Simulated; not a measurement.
This guess for Zn7O is about to be relaxed.

```cif
data_structure
_symmetry_space_group_name_H-M 'P 1'
_symmetry_Int_Tables_number 1
_cell_length_a 2.7500
_cell_length_b 2.7500
_cell_length_c 16.2500
_cell_angle_alpha 90.000
_cell_angle_beta 90.000
_cell_angle_gamma 120.000
_cell_volume 106.43
loop_
_atom_site_label
_atom_site_type_symbol
_atom_site_fract_x
_atom_site_fract_y
_atom_site_fract_z
_atom_site_occupancy
Zn1 Zn 0.66667 0.33333 0.92000 1
Zn2 Zn 0.33333 0.66667 0.08000 1
Zn3 Zn 0.00000 0.00000 0.22000 1
Zn4 Zn 0.33333 0.66667 0.36000 1
Zn5 Zn 0.00000 0.00000 0.78000 1
Zn6 Zn 0.66667 0.33333 0.64000 1
Zn7 Zn 0.00000 0.00000 0.50000 1
O1 O 0.00000 0.00000 0.00000 1
```

Theory: DFT PBE, scalar-relativistic, plane waves, PAW. Cutoff 420 eV, Gaussian smearing, Γ-centred meshes. Cell and atoms relax first on a coarse mesh, the cell is then made exact in the group found at 0.06 to 0.08 Å, and last on a converged mesh; the steps can't lower the symmetry of their start. No spin polarisation.

A guess keeps its type if space group and coordination stay and the shape of the cell changes little (axis ratios within about 15 %, angles within 6°); the volume may change.

**Question.** Will the relaxed cell still be of the starting type?

**Answer.** It keeps its type. The symmetry stays P-3m1 (No. 164). The volume per atom grows by 6.8 %, from 13.3 to 14.2 Å³. The shortest distance goes from 2.05 Å (Zn–O) to 2.16 Å (Zn–O). The ratio c/a of the conventional cell changes by a factor of 0.89. Counting neighbours within 15 % of an atom's shortest distance, the start has O 6, Zn 3/12 and the end O 6, Zn 3/12.

The last run used a 12×12×2 mesh (in the run's order of axes) for its 8-atom cell and Gaussian smearing of 0.10 eV. Symmetry constrained the relaxation, so the result can be a saddle point. Another cell of the same search, in P3m1, lies 22 meV/atom lower, so this cell isn't the stable form at this level.

In counts of neighbours, a slash parts the counts of unlike sites.

Wall time of the runs with 8 atoms in the input, where recorded: PBE single point (2 runs), 17 to 19 s each; PBE cell relaxation (3 runs), 57 s to 8.2 min each. They ran on one thread of AMD EPYC (Zen 3). Launch command: `dft run input.yaml --threads 1 --pin off --max-ram 2560MiB --backend cpu --events-out ev --progress --plain --runs-dir out`. Each time covers all that its run computed. The hosts were shared with other jobs. The program was a development build.
